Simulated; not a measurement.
**AlBO$_{3}$: settings compared**

The input file (plane waves):

```yaml
crystal:
  lattice:
    - [4.40381769, -0.0032414, -0.0012733]
    - [-2.20471562, 3.82196653, -0.00314415]
    - [-2.20415116, 1.27058836, 4.5214927]
  atoms:
    - { symbol: Al, position: [0.987497, 0.023325, 0.985036] }
    - { symbol: Al, position: [0.485579, 0.481782, 0.502975] }
    - { symbol: B, position: [0.24822, 0.766581, 0.717267] }
    - { symbol: B, position: [0.716089, 0.249397, 0.22898] }
    - { symbol: O, position: [0.914357, 0.74975, 0.736351] }
    - { symbol: O, position: [0.214234, 0.450136, 0.721081] }
    - { symbol: O, position: [0.567663, 0.089049, 0.72623] }
    - { symbol: O, position: [0.029835, 0.250871, 0.241027] }
    - { symbol: O, position: [0.726169, 0.558346, 0.238714] }
    - { symbol: O, position: [0.426503, 0.933149, 0.248663] }
kpoints:
  mp_grid: { grid: [5, 5, 4], shift: [0.5, 0.0, 0.0] }
magnetization:
  spin_polarized: false
scf:
  occupations: { method: cold, width: 0.0144 }
hamiltonian:
  pseudopotentials: { kind: paw }
  xc: r2scan
basis:
  ecutwfc: 500
output:
  forces: true
  stress: true
  eigenvalues: true
```

Run with:

```bash
dft run input.yaml --threads 1 --pin off --max-ram 2560MiB --backend cpu --events-out ev --progress --plain --runs-dir out
```

Origin of the cell: a known structure type with other elements, at an estimated volume, so it need not be a known compound.

Output of this run (shortened):

```
Pseudopotentials: kind: paw
Pseudopotential: Al, paw, valence charge 3, recommended cutoff 500 eV (meta_gga), Al.paw
Pseudopotential: B, paw, valence charge 3, recommended cutoff 500 eV (meta_gga), B.paw
Pseudopotential: O, paw, valence charge 6, recommended cutoff 500 eV (meta_gga), O.paw
Functional definition: r2SCAN
  exchange = r2scan_x(k0 = k0, k1 = k1, a1 = a1)
  correlation = r2scan_c
Crystal: 10 atoms, lattice volume = 76.080 Å³
Basis set: ecut = 500 eV, 1925 PW (Γ), exchange–correlation on 144×144×160 points (64 copies of the dense FFT grid, shifted against one another)
Bands: 34, of which v1, the nominal top of the filled ones, is band 24 counted from 1 (23 counted from 0)
Symmetry: 1 space group operations
[… 11 lines left out …]
Initial density: superposition of atomic densities (neutral atoms: chi_scale 0, normalization atom), corrected by the library's trained network
Functional: x = r2scan, c = r2scan; τ floored in thin density (d = 2e-4 eV/Å³)
SCF iter   1: F=—  HF=-4818.052910 eV  Δρ=1.09e-2  dr2=8.23e-2  dr2_τ=1.06e0  defer=8
SCF iter   2: F=—  HF=-4818.447442 eV  S|Δr|=    0.00e0  Δρ=6.44e-3  dr2=2.03e-2  dr2_τ=1.79e-3  defer=197
SCF iter   3: F=—  HF=-4818.444857 eV  S|Δr|=    0.00e0  Δρ=1.11e-3  dr2=4.28e-4  dr2_τ=1.36e-4  defer=146
SCF iter   4: F=—  HF=-4818.444903 eV  S|Δr|=    0.00e0  Δρ=4.59e-4  dr2=1.14e-4  dr2_τ=2.02e-5  defer=146
SCF iter   5: F=—  HF=-4818.444884 eV  S|Δr|=    0.00e0  Δρ=1.14e-4  dr2=6.60e-6  dr2_τ=8.31e-7  defer=146
SCF iter   6: F=—  HF=-4818.444887 eV  S|Δr|=    0.00e0  Δρ=4.26e-5  dr2=1.02e-6  dr2_τ=7.43e-8  defer=146
SCF iter   7: F=-4818.444887 eV  HF=-4818.444887 eV  S|Δr|=    0.00e0  Δρ=7.00e-6  dr2=1.82e-8  dr2_τ=3.25e-9
SCF 1 converged in 7 iterations: F = -4818.444887 eV  dr2 = 1.82e-8
SCF converged after 7 iterations
Stability not checked: this state was not tested for a lower state beside it, because cold or Methfessel-Paxton smearing, or corrected tetrahedra, fill the levels in a way that the test cannot read (fill_not_monotonic; […]
Free energy (F): -4818.444887 eV
Harris-Foulkes:  -4818.444887 eV  (|F-HF|=1.14e-8)
Internal energy: -4818.444887 eV  (E = F + TS)
E sigma→0 (E₀):  -4818.444887 eV
Fermi energy:    10.915266 eV
--- Per-component energies (eV) ---
  E_band       = -11.955773
  E_kinetic    = 1238.263141
  E_local      = -2038.245843  (includes V_loc(G=0)·N_el)
  E_nonlocal   = 326.912576
  E_hartree    = 723.138777
  E_xc         = -584.627303
  E_vxc        = -790.737866  (∫ρ·V_xc dr)
  E_paw        = -2072.986510  (= ΣΔE_a)
  E_vpaw       = -242.652124  (= ΣTr[D̂ρ^β])
  E_aug_tail   = 0.006437  (compensation charges beyond the density's cutoff)
  E_vtau       = 48.218836  (kinetic-family band-sum trace: ∫τ·v_τ [+ j·A + Jᵃ·Aᵃ] dr)
  E_ewald      = -2410.557415
  E_core_change = -0.348746  (= ΣΔE_core)
  E_smearing   = -0.000000  (= −TS)
  Σ components = -4818.444887   (vs F -4818.444887, Δ=0.00e0)
--- Forces (eV/Å), atoms counted from 1 ---
[… 5 lines left out …]
  atom   6  O      2.110280    -0.604402     0.582840
  atom   7  O     -1.510523    -3.281838     0.970128
  atom   8  O      1.851843    -0.110774    -0.291158
  atom   9  O     -0.484292     0.353638    -0.936654
  atom  10  O     -1.542132    -0.509235    -1.190793
  max |Σ_I F_I| component: 3.01e-5 eV/Å
--- Stress (GPa, compression-positive) ---
       10.624327      -3.818037       1.914366
       -3.818015      14.156690      -2.216855
        1.914386      -2.216850       9.760507
  P = ⅓ Tr σ = 11.5138 GPa (115.138 kbar)
```

The same input was run again with these changes:

1. `basis.ecutwfc` 500 → "44.1 Ry"; `hamiltonian.xc` r2scan → rpbe
2. `accuracy` default → high; `kpoints.mp_grid.grid` [5, 5, 4] → [2, 2, 2]; `magnetization` { spin_polarized: false } → { spin_polarized: true } (starts: ferro); typed moments: Al1 3, Al2 1, B3 3, B4 3, O5 2, O6 2, O7 2, O8 2, O9 2, O10 3
3. `kpoints.mp_grid.grid` [5, 5, 4] → [2, 2, 2]; `hamiltonian.xc` r2scan → lda; `scf.occupations.method` cold → gaussian; `scf.occupations.width` 0.0144 → 0.001
4. `scf.max_iter` default → 1

```tsv
run	end	SCF iterations	P (GPa)	max force component (eV/Å)	moment (μB)	ΔE(σ→0) (meV/atom)
base	converged	7	11.51	3.429	–	0
1	converged	7	24.25	3.422	–	–
2	converged	17	11.51	3.425	0.00	-2.09
3	converged	7	5.17	3.329	–	–
4	SCF not converged	1	–	–	–	–
```

Energies are compared only where functional, datasets, charge and starting cell are the same.

Not properties of the system: run 3 (too coarse or loose: `kpoints.mp_grid.grid` = [2, 2, 2]).

Run 1: forces of this functional can be a tenth off on datasets made under PBE.
Run 2: a starting moment was lost.

The base run took 39 s on 1 thread of Arm Neoverse V1, with other jobs on the host, peak memory 0.56 GiB, from the program's own first density.
